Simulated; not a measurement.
RbLaS2 in the NaFeO2-type structure

The computed numbers are results of PBE, scalar-relativistic (no spin polarisation) in a plane-wave PAW code at 420 eV, 10×10×10 k-mesh, Gaussian smearing of 0.05 eV; PAW files: the program's generated set soft_2.

```
Rb La S
1.0
     2.16401    1.24939    7.68287
    -2.16401    1.24939    7.68287
     0.00000   -2.49879    7.68287
Rb La S
1 1 2
Direct
  0.50000 0.50000 0.50000
  0.00000 0.00000 0.00000
  0.26751 0.26751 0.26751
  0.73249 0.73249 0.73249
```

The start was a prototype's sites filled with these elements; the Crystallography Open Database holds the compound in this structure.

The run above is the reference. The same cell was run again with other input settings; several of them aren't fit for production, so the rows show the settings' effect and aren't properties of the material.

| keys changed | outcome | ΔE (meV/atom) | P (GPa) | gap on the mesh (eV) | cell moment (μB) | largest force component (eV/Å) | SCF iterations | rough core-seconds | new warnings |
| --- | --- | --- | --- | --- | --- | --- | --- | --- | --- |
| none (reference) | converged | 0.0 | 0.0 | 2.68 | – | 0.000 | – | – | – |
| scf.initial_density.chi_scale: 0.0; hamiltonian.hubbard: {"sites": [{"species": "La", "l": "f", "u_eff": 4.0}], "double_counting": "amf"} | converged | – | 0.0 | 2.68 | – | 0.002 | 8 | 25 | – |
| kpoints.mp_grid.shift: [0.5, 0.5, 0.5]; scf.mixing.algorithm: "anderson"; scf.mixing.beta: 0.5; scf.mixing.ndim: 8 | converged | 0.0 | 0.0 | 2.69 | – | 0.000 | 6 | 23 | – |
| hamiltonian.hubbard: {"sites": [{"species": "La", "l": "f", "u_eff": 3.0}], "double_counting": "amf"}; scf.mixing.preconditioner: "kerker_dos" | converged | – | 0.0 | 2.68 | – | 0.002 | 8 | 26 | – |
| scf.occupations.method: "gaussian" → "fermi_dirac"; scf.occupations.width: 0.05 → 0.001; accuracy: "high" | converged | 0.0 | 0.0 | 2.68 | – | 0.000 | 9 | 19 | – |
| accuracy: "low"; scf.mixing.algorithm: "msr1"; scf.mixing.beta: 0.1; scf.mixing.ndim: 4 | converged | 0.0 | 0.0 | 2.68 | – | 0.000 | 7 | 27 | – |

These changes also left energy (to 0.1 meV/atom), pressure, gap, moment and forces as in the reference: scf.convergence.dr2_threshold: 1e-09; scf.occupations.method: "gaussian" → "fermi_dirac"; scf.occupations.width: 0.05 → 0.001 | accuracy: "medium".

ΔE is the energy with the smearing extrapolated to zero. It is left out where the change alters the Hamiltonian or the spin treatment. The varied runs start from atomic densities (corrected by the program's trained start where that serves), with the default search for lower states unless a row changes it.

**Question.** What happens with these changes: crystal.symmetry: {"detect": false}; kpoints.mp_grid.shift: [0.5, 0.5, 0.5]?

**Answer.** outcome converged, ΔE (meV/atom) 0.0, P (GPa) 0.0, gap on the mesh (eV) 2.69, largest force component (eV/Å) 0.000, SCF iterations 6, rough core-seconds 120.

**Question.** What happens with these changes: hamiltonian.pseudopotentials: {"kind": "nc", "accuracy": "standard"}?

**Answer.** outcome converged, P (GPa) 0.4, gap on the mesh (eV) 2.44, largest force component (eV/Å) 0.149, SCF iterations 8, rough core-seconds 17, new warnings cutoff below recommended.

Other pseudopotential files need their own cutoff; where it is too low, pressure and moments show the cutoff and not the files.

Of the reference: Kohn–Sham gaps of semilocal functionals lie under measured ones, often by a third or more. Scalar-relativistic only: spin–orbit splittings of the heavy atoms' levels are missing.

Hardware used for the timed runs behind this: 2 threads of Arm Neoverse V1. The hosts were shared, and the program was a development build.
